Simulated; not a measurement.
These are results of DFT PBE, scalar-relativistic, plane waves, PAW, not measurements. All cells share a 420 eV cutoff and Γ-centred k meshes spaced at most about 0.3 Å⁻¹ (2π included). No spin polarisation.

These are static total energies at zero pressure.

Two forms of Be₃ZnTe₄ were relaxed alike.

A.

```cif
data_structure
_symmetry_space_group_name_H-M 'R3m:H'
_symmetry_Int_Tables_number 160
_cell_length_a 4.0940
_cell_length_b 4.0940
_cell_length_c 40.2686
_cell_angle_alpha 90.000
_cell_angle_beta 90.000
_cell_angle_gamma 120.000
_cell_volume 584.52
loop_
_atom_site_label
_atom_site_type_symbol
_atom_site_symmetry_multiplicity
_atom_site_Wyckoff_symbol
_atom_site_fract_x
_atom_site_fract_y
_atom_site_fract_z
_atom_site_occupancy
Be1 Be 3 a 0.00000 0.00000 0.24722 1
Be2 Be 3 a 0.33333 0.66667 0.16662 1
Be3 Be 3 a 0.66667 0.33333 0.08619 1
Zn1 Zn 3 a 0.66667 0.33333 0.33245 1
Te1 Te 3 a 0.66667 0.33333 0.26666 1
Te2 Te 3 a 0.00000 0.00000 0.18626 1
Te3 Te 3 a 0.33333 0.66667 0.10572 1
Te4 Te 3 a 0.66667 0.33333 0.02555 1
```

B.

```cif
data_structure
_symmetry_space_group_name_H-M 'P-43m'
_symmetry_Int_Tables_number 215
_cell_length_a 5.7956
_cell_length_b 5.7956
_cell_length_c 5.7956
_cell_angle_alpha 90.000
_cell_angle_beta 90.000
_cell_angle_gamma 90.000
_cell_volume 194.67
loop_
_atom_site_label
_atom_site_type_symbol
_atom_site_symmetry_multiplicity
_atom_site_Wyckoff_symbol
_atom_site_fract_x
_atom_site_fract_y
_atom_site_fract_z
_atom_site_occupancy
Be1 Be 3 d 0.00000 0.50000 0.00000 1
Zn1 Zn 1 b 0.50000 0.50000 0.50000 1
Te1 Te 4 e 0.23935 0.76065 0.76065 1
```

Question: Which arrangement of the elements on these sites is preferred, and by what margin?

Answer: B is lower, by 6 meV/atom. The two share one framework of sites and differ in which element sits where. A has Be and Zn ordered on zinc blende sites, space group R3m (No. 160), 24.4 Å³/atom and a gap of 1.77 eV on its mesh; B has Be and Zn ordered on zinc blende sites, space group P-43m (No. 215), 24.3 Å³/atom and a gap of 1.88 eV. Counting Te atoms around Be and Zn (those within 1.25 times the shortest such distance or 1.15 times the sum of covalent radii), A and B both have Be 4, Zn 4. In A, Be on its first site has 4 Te at 2.45–2.49 Å; around Zn lie 4 Te at 2.59–2.65 Å; Te on its first site is surrounded by 3 Be at 2.49 Å and 1 Zn at 2.65 Å; 5 more sites not described. In B, around Be lie 4 Te at 2.48 Å; around Zn lie 4 Te at 2.62 Å; Te has 3 Be at 2.48 Å and 1 Zn at 2.62 Å. Both come from invented guesses. The lowest form computed isn't among them: it has Be and Zn ordered on zinc blende sites, space group I-42m (No. 121), 24.3 Å³/atom and lies 8 meV/atom below the best shown.

Spin–orbit coupling, which can matter for Te, is left out. Kohn–Sham gaps at this level usually fall short of measured ones. The missing spin–orbit coupling can work the other way here. Cells relaxed within their symmetry can be saddle points.
